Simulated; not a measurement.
Recipe of this trial structure of MgB4: random cell by space group and Wyckoff sites (Im-3m, No. 229). Its size is a rough estimate.

```cif
data_structure
_symmetry_space_group_name_H-M 'Im-3m'
_symmetry_Int_Tables_number 229
_cell_length_a 4.4927
_cell_length_b 4.4927
_cell_length_c 4.4927
_cell_angle_alpha 90.000
_cell_angle_beta 90.000
_cell_angle_gamma 90.000
_cell_volume 90.68
loop_
_atom_site_label
_atom_site_type_symbol
_atom_site_symmetry_multiplicity
_atom_site_Wyckoff_symbol
_atom_site_fract_x
_atom_site_fract_y
_atom_site_fract_z
_atom_site_occupancy
Mg1 Mg 2 a 0.00000 0.00000 0.00000 1
B1 B 8 c 0.25000 0.25000 0.25000 1
```

All numbers below come from an electronic-structure code, DFT PBE, scalar-relativistic, plane waves, PAW. Cutoff 420 eV, Gaussian smearing, Γ-centred meshes. Cell and atoms relax first on a coarse mesh and then on a finer one. In between, the cell is made exact in the group found at 0.06 Å. In metals the finer mesh still leaves noise of several meV/atom or more. The steps can't lower the symmetry of their start. No spin polarisation.

A guess keeps its type if space group and coordination stay and the shape of the cell changes little (axis ratios within about 15 %, angles within 6°); the volume may change.

Question: Does this structure survive the relaxation?

Answer: It keeps its type: symmetry leaves only the cell edge free. The symmetry stays Im-3m (No. 229). The volume per atom grows by 26.7 %, from 9.1 to 11.5 Å³. The shortest distance goes from 1.95 Å (Mg–B) to 2.11 Å (Mg–B). Counting neighbours within 15 % of an atom's shortest distance, the start has B 2, Mg 8 and the end B 2, Mg 8.

The last run used a 12×12×12 mesh for its 5-atom cell and Gaussian smearing of 0.10 eV. A structure relaxed within its symmetry needn't be a true minimum.

Wall time of the runs with 5 atoms in the input, where recorded: PBE single point, 1.5 s; PBE cell relaxation (2 runs), 7.5 to 13 s each. They ran on one thread of Arm Neoverse V1. Launch command: `dft run input.yaml --threads 1 --pin off --max-ram 2048MiB --backend cpu --events-out ev --progress --plain --runs-dir out`. The times give a sense of scale, and aren't a controlled comparison. The hosts were shared, so the times are rough. The program was a development build.
